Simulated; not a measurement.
The calculation used DFT PBE, scalar-relativistic, plane waves, PAW. Settings: cutoff 420 eV, Γ-centred meshes spaced at most about 0.3 Å⁻¹, and about 0.25 Å⁻¹ or finer for metals (2π included), Gaussian smearing. No spin polarisation in the final relaxations.

These are static total energies at zero pressure.

Two forms of Zr₂TiN₃ were relaxed alike.

A.

```xyz
6
Lattice="3.1783 0.0000 0.0000 -1.5892 2.7525 0.0000 0.0000 0.0000 7.7482" Properties=species:S:1:pos:R:3 pbc="T T T"
Zr    0.0000    1.8350    5.2295
Zr    1.5892    0.9175    2.5187
Ti    0.0000    0.0000    0.0000
N     1.5892    0.9175    6.5644
N     0.0000    0.0000    3.8741
N     0.0000    1.8350    1.1838
```

B.

```xyz
6
Lattice="-1.5937 1.5937 6.7438 1.5937 -1.5937 6.7438 1.5937 1.5937 -6.7438" Properties=species:S:1:pos:R:3 pbc="T T T"
Zr    0.0000    0.0000   11.3168
Zr    0.0000    0.0000    2.1707
Ti    0.0000    0.0000    6.7438
N     0.0000    0.0000    8.9568
N     0.0000    0.0000    4.5307
N     0.0000    0.0000    0.0000
```

Task: Which placement of the atoms is lower in energy, and by how much?

Result: A is lower, by 10 meV/atom. The two share one framework of sites and differ in which element sits where. A has Zr and Ti ordered on rock salt sites, space group P-3m1 (No. 164), 11.3 Å³/atom and no gap on its mesh; B has Zr and Ti ordered on rock salt sites, space group I4/mmm (No. 139), 11.4 Å³/atom and no gap. Counting N atoms around Ti and Zr (those within 1.25 times the shortest such distance or 1.15 times the sum of covalent radii), A and B both have Zr 6, Ti 6. In A, Zr has 6 N at 2.27–2.28 Å, 3 Ti at 3.12 Å and 9 Zr at 3.18–3.27 Å; Ti is surrounded by 6 N at 2.18 Å and 6 Zr at 3.12 Å; around N on a site of symmetry 3m lie 3 Ti at 2.18 Å and 3 Zr at 2.27 Å; 1 more site not described. In B, around Zr lie 6 N at 2.17–2.36 Å, 4 Ti at 3.13 Å and 8 Zr at 3.19–3.29 Å; Ti has 6 N at 2.21–2.25 Å and 8 Zr at 3.13 Å; N on a site of symmetry 4mm is surrounded by 1 Ti at 2.21 Å and 5 Zr at 2.25–2.36 Å; 1 more site not described. Both come from invented guesses.

For metals, differences of a few meV/atom aren't resolved. Cells relaxed within their symmetry can be saddle points.

Time and hardware: of two of the runs behind this (PBE cell relaxation; inputs of 6 atoms), the shorter took 2.1 min of wall time and the longer 3.6 min, on one thread of Intel Xeon at 2.7 GHz. Launch command: `dft run input.yaml --threads 1 --pin off --max-ram 2560MiB --backend cpu --events-out ev --progress --plain --runs-dir out`. The hosts were shared with other jobs. The program was a development build.
